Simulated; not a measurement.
Computed with an electronic-structure code, DFT PBE, scalar-relativistic, plane waves, PAW. Several structures of Ti3WN4 were relaxed, and the powder pattern of one of them was computed from 10° to 70° in 2θ (λ = 1.5406 Å; lines under 1 % are left out).

Cu Kα1 powder pattern (kinematic, no thermal factors).
2θ (°) (relative intensity): 10.37 (100), 20.83 (23), 29.51 (21), 31.36 (36), 31.47 (10), 36.40 (97), 42.22 (61), 42.39 (30), 43.59 (15), 43.68 (15), 47.53 (12), 52.49 (9), 53.59 (9), 53.73 (2), 61.24 (19), 61.37 (37), 62.30 (6), 62.50 (6), 65.43 (5), 65.68 (1), 69.42 (4)

Question: Which structure gives it?
A. Space group P4/mmm (No. 123), tetragonal, a = 3.025 Å, c = 8.522 Å. Around Ti on a site of symmetry 4mm lie 6 N at 2.11–2.15 Å, 8 Ti at 3.01–3.02 Å and 4 W at 3.03 Å; W has 6 N at 2.14–2.16 Å, 4 W at 3.02 Å and 8 Ti at 3.03 Å; N on a site of symmetry 4/mmm is surrounded by 6 Ti at 2.11–2.14 Å; 3 more sites not described.
B. Space group P-6m2 (No. 187), hexagonal, a = 5.767 Å, c = 2.750 Å. Ti has 6 N at 2.12–2.18 Å, 6 Ti at 2.75–2.96 Å and 2 W at 2.88 Å; W has 6 N at 2.15 Å, 2 W at 2.75 Å and 6 Ti at 2.88 Å; N on a site of symmetry mm2 has 2 W at 2.15 Å and 4 Ti at 2.18 Å; 1 more site not described.
C. Space group I4/mmm (No. 139), tetragonal, a = 4.271 Å, c = 8.525 Å. Around Ti on a site of symmetry -4m2 lie 6 N at 2.13–2.14 Å, 4 W at 3.02 Å and 8 Ti at 3.02 Å; W is surrounded by 6 N at 2.14–2.16 Å and 12 Ti at 3.02 Å; around N on a site of symmetry mmm lie 4 Ti at 2.13–2.14 Å and 2 W at 2.14 Å; 2 more sites not described.

Answer: A. Its strongest line, at 2θ = 10.37°, has d = λ/(2 sin θ) = 8.522 Å and is the (0 0 1) reflection of the conventional P4/mmm cell with a = 3.025 Å, c = 8.522 Å. The others have their strongest lines at 17.7° (B); 36.4° (C).

The cells needn't be stable.
